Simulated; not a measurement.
## What a trial cell of Fe3N relaxes into

These are results of an electronic-structure code, DFT PBE, scalar-relativistic, plane waves, PAW, not measurements. Cutoff 420 eV, Γ-centred k mesh, Gaussian smearing, collinear spin, first started from parallel moments.

The start puts Fe3N on the Na3As structure type (P6_3/mmc, No. 194), with N in place of As, Fe in place of Na, at a guessed volume.

```
CELL_PARAMETERS angstrom
3.81620 0.00000 0.00000
-1.90810 3.30493 0.00000
0.00000 0.00000 6.66700
ATOMIC_POSITIONS crystal
Fe 0.00000 0.00000 0.25000
Fe 0.00000 0.00000 0.75000
Fe 0.33333 0.66667 0.58330
Fe 0.66667 0.33333 0.08330
Fe 0.33333 0.66667 0.91670
Fe 0.66667 0.33333 0.41670
N 0.33333 0.66667 0.25000
N 0.66667 0.33333 0.75000
```

Cell and atoms relax at zero pressure; the relaxation can't lower the symmetry of the start. After a coarse first stage the cell is made exact in the group found at 0.06 Å.

The zero of energy is the elements' standard structures at the same level (N₂ as a molecule); no fitted shifts are applied.

Which crystal results?

It keeps P6_3/mmc (No. 194). The result has the Na3As structure. Conventional cell: a = 3.980 Å, c = 6.068 Å. Fe on Wyckoff site b (2 atoms of the primitive cell) has 3 N at 2.30 Å and 6 Fe at 2.61 Å; Fe on Wyckoff site f (4 atoms of the primitive cell) is coordinated by 1 N at 1.80 Å; N is coordinated by 2 Fe at 1.80 Å.

```xyz
8
Lattice="3.9796 0.0000 0.0000 -1.9898 3.4465 0.0000 0.0000 0.0000 6.0675" Properties=species:S:1:pos:R:3 pbc="T T T"
Fe    0.0000    0.0000    1.5169
Fe    0.0000    0.0000    4.5506
Fe    0.0000    2.2976    3.3189
Fe    1.9898    1.1488    0.2851
Fe    0.0000    2.2976    5.7824
Fe    1.9898    1.1488    2.7486
N     0.0000    2.2976    1.5169
N     1.9898    1.1488    4.5506
```

What are its volume, energy, gap and moment?

The volume per atom is 10.40 Å³, the density is 7.24 g/cm³ and the energy over the elements is 0.49 eV/atom. The gap on the 12×12×6 mesh is 0 eV (a metal), the net moment per atom is 1.66 μB and the largest site moment is 2.56 μB.

The final run used a 12×12×6 mesh on its 8-atom cell and 0.10 eV smearing. For metals, differences of a few meV/atom aren't resolved. Symmetry constrained the relaxation, so the result can be a saddle point. The steps took about 6 core-minutes in all.